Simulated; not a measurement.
**Formation energy of CoAgO2 in the delafossite structure**

The computed numbers are results of PBEsol, scalar-relativistic (collinear spin) in a plane-wave PAW code at 420 eV, Γ-centred 12×12×12 mesh, 0.05 eV Gaussian smearing. The datasets are the program's generated set soft_2.

This is a trial structure made by placing the elements on a prototype's sites, so it needn't be the stable form.

It takes space group R-3m (No. 166, trigonal). The conventional cell has a = 2.843 Å, b = 2.843 Å, c = 18.367 Å, α = 90.00°, β = 90.00°, γ = 120.00°. Ag (site symmetry -3m) has 2 O at 2.12 Å as nearest neighbours. Co (site symmetry -3m) is surrounded by 6 O at 1.89 Å. Around O (site symmetry 3m) lie 3 Co at 1.89 Å and 1 Ag at 2.12 Å. (Shells end 15 % past the nearest neighbour.)

The elements were computed in their standard states (gases as isolated molecules) with the same datasets, cutoff and functional. Absolute energies hang on the potentials; compare differences alone.

Energy of the relaxed cell (4 atoms, smearing extrapolated to zero): -13735.115 eV. Elements, in eV/atom: Ag -7522.250, Co -5092.993, O -558.283.

Q: What is the formation energy?

A: [-13735.115 − (1 × -7522.250 + 1 × -5092.993 + 2 × -558.283)] / 4 = -0.83 eV/atom, or -80 kJ per mole of atoms.

The value is for 0 K, without zero-point energy and without any correction for the binding of gas molecules. Uncorrected semilocal values for oxides, chalcogenides and halides often miss by tenths of an eV an atom. A negative value shows stability against the elements alone, not against other compounds or structures.

The starting moments died out; a magnetic state reached from other starts isn't excluded.

Timing: the run behind this (4 atoms in its input, 2 SCF iterations) took 30 s of wall time on 4 threads (processor not recorded). The program was a development build.
